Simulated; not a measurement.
## BiC3: from a trial structure to a relaxed crystal

The calculation used an electronic-structure code, DFT PBE, scalar-relativistic, plane waves, PAW. Cutoff 420 eV, Γ-centred k mesh, Gaussian smearing, no spin polarisation in the final step.

BiC3 was placed on the A15 structure type (Pm-3n, No. 223), with Bi in place of Si, C in place of Cr, at a guessed volume.

```xyz
8
Lattice="4.8035 0.0000 0.0000 0.0000 4.8035 0.0000 0.0000 0.0000 4.8035" Properties=species:S:1:pos:R:3 pbc="T T T"
Bi    0.0000    0.0000    0.0000
Bi    2.4017    2.4017    2.4017
C     0.0000    2.4017    1.2009
C     0.0000    2.4017    3.6026
C     1.2009    0.0000    2.4017
C     3.6026    0.0000    2.4017
C     2.4017    3.6026    0.0000
C     2.4017    1.2009    0.0000
```

Steps on the 4×4×4 mesh (8 atoms). 5 of 5 steps are shown, and the free energy counts from the last. Trial steps that were taken back and renewals of the plane-wave basis can be among the rows.

| step | ΔF (meV/atom) | V (Å³/atom) | P (GPa) |
| --- | --- | --- | --- |
| 1 | 23.7 | 13.85 | -7.17 |
| 2 | 25.0 | 11.93 | 10.18 |
| 3 | -0.8 | 12.99 | -0.98 |
| 4 | -1.4 | 12.86 | 0.13 |
| 5 | 0.0 | 12.86 | -0.02 |

A final relaxation ran on a 8×8×8 mesh. The relaxed crystal, Pm-3n (No. 223):

Space group Pm-3n (No. 223). a = 4.677 Å, b = 4.677 Å, c = 4.677 Å, α = 90.00°, β = 90.00°, γ = 90.00°
```csv
atom,site,symmetry,x,y,z
Bi,2a,m-3.,0.0000,0.0000,0.0000
C,6c,-4m.2,0.0000,0.5000,0.2500
```

- Volume per atom: 12.79 Å³
- Density: 7.95 g/cm³
- Energy over the elements: 3.57 eV/atom
- Gap on the 8×8×8 mesh: 0 eV (a metal)

Energies over the elements count from the elements' standard structures at the same level, with no empirical corrections.

The final run used a 8×8×8 mesh on its 8-atom cell and 0.10 eV smearing. For metals, differences of a few meV/atom aren't resolved. Spin–orbit coupling is left out.

Symmetry constrained the relaxation, so the result can be a saddle point.

Cost: 3 runs of about 0.39 core-minutes in all, on Intel Xeon 6975P-C (Granite Rapids) (shared hosts).